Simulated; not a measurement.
Theory: DFT PBE, scalar-relativistic, plane waves, PAW. All cells share a 420 eV cutoff and Γ-centred k meshes spaced at most about 0.3 Å⁻¹ (about 0.25 or finer for metals, 2π included). No spin polarisation.

All energies are static (0 K, no zero-point motion).

Two relaxed structures of As2Pb:

A.

```
CELL_PARAMETERS angstrom
3.80314 0.00000 0.00000
0.00000 3.80314 0.00000
0.00000 0.00000 10.49905
ATOMIC_POSITIONS crystal
As 0.00000 0.00000 0.00000
As 0.50000 0.50000 0.00000
As 0.50000 0.00000 0.54321
As 0.00000 0.50000 0.45679
Pb 0.50000 0.00000 0.25441
Pb 0.00000 0.50000 0.74559
```

B.

```
CELL_PARAMETERS angstrom
3.90272 0.00000 0.00000
0.00000 3.90272 0.00000
0.00000 0.00000 5.50289
ATOMIC_POSITIONS crystal
As 0.50000 0.50000 0.70822
As 0.50000 0.50000 0.29178
Pb 0.00000 0.00000 0.00000
```

Question: Which form is favoured at zero pressure, and by what margin per atom?

Answer: A is lower, by 58 meV/atom. A has space group P4/nmm (No. 129), 25.3 Å³/atom and no gap on its mesh; B has space group P4/mmm (No. 123), 27.9 Å³/atom and no gap. Counting As atoms around Pb (those within 1.25 times the shortest such distance or 1.15 times the sum of covalent radii; the shortest distance is added where it is long for a bond), A has Pb 9 and B has Pb 8 from 3.2 Å. B holds As–As pairs (shortest 2.29 Å); in A the shortest As–As distance is 2.69 Å, near bonding range too. The denser one is the lower, and pressure would at first widen the difference. Even the lower one lies +0.14 eV/atom against the reference forms of the elements (uncorrected), so neither is stable at this level. Both come from invented guesses. Shaken at random and relaxed again, B came back.

These runs have no spin–orbit coupling, which can matter for Pb. Cells without such a test can be saddle points.
